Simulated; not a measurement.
Theory: DFT PBE, scalar-relativistic, plane waves, PAW. Cutoff 420 eV, Γ-centred meshes of about 0.25 Å⁻¹ or finer for metals and 0.3 Å⁻¹ for insulators (2π included), Gaussian smearing. No spin polarisation.

Relaxed structures of Ca3P2, with energies over the first row. Coordination counts P atoms around Ca (those within 1.25 times the shortest such distance or 1.15 times the sum of covalent radii, 1.27 where that leaves under three; a slash parts the counts of unlike sites).

```json
{"#": "1", "form": "anti-corundum type, R-3c", "sites": "Ca 18e; P 12c", "V (Å³/atom)": "29.1", "coordination": "Ca 4", "ΔE (meV/atom)": "0"}
{"#": "2", "form": "P312", "sites": "Ca 6l, 1e, 1d, 1f; P 6l", "V (Å³/atom)": "26.0", "coordination": "Ca 5/6", "ΔE (meV/atom)": "28"}
```

A further structure, relaxed alike:

```
Ca P
1.0
     4.67547    0.00000    0.00000
    -2.33774    4.04908    0.00000
     0.00000    0.00000    7.03757
Ca P
3 2
Cartesian
  0.0000 2.6994 4.6450
  2.3377 1.3497 2.3926
  0.0000 0.0000 0.0000
  2.3377 1.3497 5.4223
  0.0000 2.6994 1.6153
```

Task: Where does it fall in the ranking, and at what energy?

Result: It is the lowest, 10 meV/atom below row 1, with space group P-3m1 (No. 164) and 26.6 Å³/atom; it is of the anti-La2O3 (A sesquioxide) type. Counting P atoms around Ca, this cell has Ca 4/6 and row 1 has Ca 4. Ca on a site of symmetry 3m has 3 P at 2.81 Å, 1 P at 3.03 Å and 6 Ca at 3.52–3.61 Å; Ca on a site of symmetry -3m has 6 P at 3.15 Å and 6 Ca at 3.61 Å; around P lie 3 Ca at 2.81 Å and 4 Ca at 3.03–3.15 Å.

With atoms moved at random, row 1, row 2 and the further cell came back. Some types were kept out of the candidates beforehand, so the set may lack a known form.

Wall time of the runs, where recorded: PBE phonon run, 62 s on 3 threads; PBE cell relaxation (3 runs, 5 to 15 atoms), 13 s to 4.1 min each on one thread. They ran on Intel Xeon 6975P-C (Granite Rapids). Launch command of the longest: `dft run input.yaml --threads 1 --pin off --max-ram 2560MiB --backend cpu --events-out ev --progress --plain --runs-dir out`. The times give a sense of scale, and aren't a controlled comparison. The hosts were shared, so the times are rough. The program was a development build.
